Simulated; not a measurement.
A crystal relaxed with r2SCAN has space group Pm (No. 6) and a = 5.291 Å, b = 3.682 Å, c = 6.517 Å, β = 90.3°.

```tsv
atom	site	x	y	z
Xx	1a	0.0180	0.0000	0.3235
Xx	1b	0.0122	0.5000	0.8482
Xx	1b	0.5255	0.5000	0.1648
La	1a	0.5286	0.0000	0.6614
N	1a	0.6254	0.0000	0.3028
N	1b	0.6227	0.5000	0.8623
N	1b	0.1177	0.5000	0.1699
N	1a	0.0499	0.0000	0.6670
```

The r2SCAN gap is indirect, 2.15 eV (E to D–B (0.13 of the way from D)), below the direct gap of 2.20 eV at D. The HSE06 gap is indirect, 2.84 eV (E to D), below the direct gap of 2.88 eV at D. The PBE gap is indirect, 1.85 eV (E to D–B (0.10 of the way from D)), below the direct gap of 1.90 eV at D. Meshes: r2SCAN 6×8×4, HSE06 4×4×2, PBE 6×8×4. r2SCAN's ε∞ is 6.5, 6.3 and 6.3 along x, y and z.

Task: Which element is Xx?
A. Y
B. Sc
C. Lu

Result: B. Xx is Sc: LaSc₃N₄, ordered on the wurtzite lattice (Pm) with 8 atoms a cell. Around Sc lie 4 N at 2.08–2.24 Å; around Sc lie 4 N at 2.06–2.20 Å; around Sc lie 4 N at 2.04–2.16 Å; around La lie 4 N at 2.31–2.53 Å; around N lie 3 Sc at 2.08–2.11 Å and 1 La at 2.40 Å; around N lie 2 Sc at 2.04–2.06 Å and 2 La at 2.31 Å; around N lie 4 Sc at 2.16–2.17 Å; around N lie 3 Sc at 2.20–2.24 Å and 1 La at 2.53 Å.

No spin polarisation and no zero-point or thermal motion; the cell was built from a prototype and may be hypothetical.

Spin-orbit coupling is left out.

Where an edge lies off the special points, it is a point of the mesh or the k point where a search put PBE's edge or least direct gap, reused for the other functionals, whose own edges may lie a little apart; PBE's own value is read along its path and can be a few hundredths of an eV high.

The meshes of the hybrids are coarse, so their gaps aren't converged to the digits shown.

Timing: 7 timed runs behind this (inputs of 8 atoms) needed 19 s to 3.6 min of wall time each (median 1.7 min), on 4 threads of Arm Neoverse V2. Among them: PBE band structure, 19 s; r2SCAN single point, 30 s; r2SCAN relaxation, 82 s; PBE relaxation, 1.7 min; HSE06 single point, 2 min. Launch command: `dft run input.yaml --threads 4 --pin off --max-ram 6451MiB --backend cpu --events-out ev --progress --plain --runs-dir out`. The times give a sense of scale, and aren't a controlled comparison. The hosts were shared, and the program was a development build.
